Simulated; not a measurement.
An input (plane waves, PAW) for PbSe (PbO-type structure) that has something wrong with it:

```yaml
crystal:
  lattice:
    - [5.3494553078, 0.0, 0.0]
    - [0.0, 5.3494553078, 0.0]
    - [0.0, 0.0, 4.2212686564]
  atoms:
    - { symbol: Pb, position: [0.5, 0.0, 0.3182456201] }
    - { symbol: Pb, position: [0.0, 0.5, 0.6817543799] }
    - { symbol: Se, position: [0.0, 0.0, 0.0] }
    - { symbol: Se, position: [0.5, 0.5, 0.0] }
basis:
  ecutwfc: 420
  ecutrho_ratio: 0
kpoints:
  mp_grid: { grid: [6, 6, 8] }
hamiltonian:
  xc: pbe
scf:
  occupations: { method: gaussian, width: 0.05 }
  max_iter: 60
output:
  forces: true
  stress: true
```

Launched as:
```sh
dft run input.yaml --threads 2 --pin off --max-ram 2662MiB --backend cpu --events-out ev --progress --plain --runs-dir out
```

Q: What is wrong with it?

A: A density cutoff under the waves'. Against the sound input: basis.ecutrho_ratio: 4 → 0 (the cap on iterations is only a precaution).

What the program printed:

```
Error: invalid value for `basis.ecutrho_ratio`: must be in [1, 1024]; got 0
```

The input was refused before any iteration. Cost: 0.05 s on 2 threads of Arm Neoverse V2, with other jobs on the host, peak memory 0.077 GiB. The run before the change (PBE, 420 eV, 6×6×8 mesh) gave:

| run | P (GPa) | gap on the mesh (eV) | cell moment (μB) | largest force component (eV/Å) |
| --- | --- | --- | --- | --- |
| sound | 0.0 | 0.43 | – | 0.001 |

This is a trial structure; measured cells of the compound in the Crystallography Open Database are in space group Fm-3m (rock salt).
